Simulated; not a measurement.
All numbers below come from DFT PBE, scalar-relativistic, plane waves, PAW. All cells share a 420 eV cutoff and Γ-centred k meshes spaced about 0.3 Å⁻¹ or finer (0.25 for metals, 2π included). No spin polarisation in the final relaxations.

All energies are static (0 K, no zero-point motion). All come from trial cells, and lower structures may exist.

Problem. Order these relaxed structures of Be₂Se₃ by energy, lowest first, with the energy over the lowest of them.
A.

```
CELL_PARAMETERS angstrom
-1.79699 4.44009 3.00299
1.79699 -4.44009 3.00299
1.79699 4.44009 -3.00299
ATOMIC_POSITIONS crystal
Be 0.56141 0.73291 0.82850
Be 0.90441 0.73291 0.17150
Se 0.67609 0.01567 0.66043
Se 0.35524 0.01567 0.33957
Se 0.00285 0.00285 0.00000
```

B.

```
CELL_PARAMETERS angstrom
8.05338 0.00000 0.00000
0.00000 1.83789 3.32331
0.00000 -1.83789 3.32331
ATOMIC_POSITIONS crystal
Be 0.74678 0.44171 0.44171
Be 0.25322 0.44171 0.44171
Se 0.83574 0.77526 0.77526
Se 0.16426 0.77526 0.77526
Se 0.50000 0.55574 0.55574
```

C.

```
CELL_PARAMETERS angstrom
1.77101 1.02249 8.40289
-1.77101 1.02249 8.40289
0.00000 -2.04498 8.40289
ATOMIC_POSITIONS crystal
Be 0.14242 0.14242 0.14242
Be 0.61529 0.61529 0.61529
Se 0.23119 0.23119 0.23119
Se 0.78029 0.78029 0.78029
Se 0.00082 0.00082 0.00082
```

D.

```
CELL_PARAMETERS angstrom
3.78259 0.00000 0.00000
0.00000 3.78259 0.00000
0.00000 0.00000 7.18757
ATOMIC_POSITIONS crystal
Be 0.00000 0.50000 0.18143
Be 0.50000 0.00000 0.81857
Se 0.00000 0.00000 0.00000
Se 0.50000 0.50000 0.66425
Se 0.50000 0.50000 0.33575
```

Solution. A (0 meV/atom), D (15 meV/atom), B (73 meV/atom), C (158 meV/atom). Forms: A Imm2; D P-4m2; B Amm2; C R3m. Counting Se atoms around Be (those within 1.25 times the shortest such distance or 1.15 times the sum of covalent radii; a slash parts the counts of unlike sites): A has Be 4; D has Be 4; B has Be 4; C has Be 4/6. D holds Se–Se pairs (shortest 2.36 Å) (bonds between like non-metal atoms; other contacts aren't counted).

For metals, differences of a few meV/atom aren't resolved. Weakly bound directions are ill-defined at this level, which has no dispersion term (R3m), and this can change margins and order among such cells. With atoms moved at random, Amm2 (by 103 meV/atom) fell into a lower structure. Without a clear test, and held by symmetry: Imm2, P-4m2 and R3m. Some types were kept out of the candidates beforehand, so the set may lack a known form.

Run times: 8 of the runs behind this (PBE cell relaxation; inputs of 5 atoms) needed 14 s to 7.2 min of wall time each (median 47 s), on one thread of Intel Xeon Platinum 8488C (Sapphire Rapids). Launch command: `dft run input.yaml --threads 1 --pin off --max-ram 2560MiB --backend cpu --events-out ev --progress --plain --runs-dir out`. The hosts were shared with other jobs. The program was a development build.
